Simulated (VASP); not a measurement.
GeSe:

```
Ge Se
1.0
     0.00000    2.78139    2.78139
     2.78139    0.00000    2.78139
     2.78139    2.78139    0.00000
Ge Se
1 1
Direct
  0.00000 0.00000 0.00000
  0.50000 0.50000 0.50000
```

The cell was built by a generator and needn't be a form met in nature.

Program: VASP 6.6.1. Alike in all runs: task band structure; cell as given; cutoff (eV) 520; smearing gaussian 0.03 eV. Hardware: 1 thread of Intel(R) Xeon(R) 6975P-C (Granite Rapids), on a shared host.

Task: Order these runs on this cell by their wall time, lowest first.
A. level LDA; potentials or basis VASP PAW LDA potentials, release 64 (Ge_d, Se); spin off; k mesh 10 × 10 × 10
B. level TB-mBJ; potentials or basis VASP PAW PBE potentials, release 64 (Ge_d, Se); spin SOC, no magnetisation; k mesh 6 × 6 × 6
C. level TB-mBJ; potentials or basis VASP PAW PBE potentials, release 64 (Ge_d, Se); spin off; k mesh 10 × 10 × 10

Result: A (34 s), C (76 s), B (230 s).
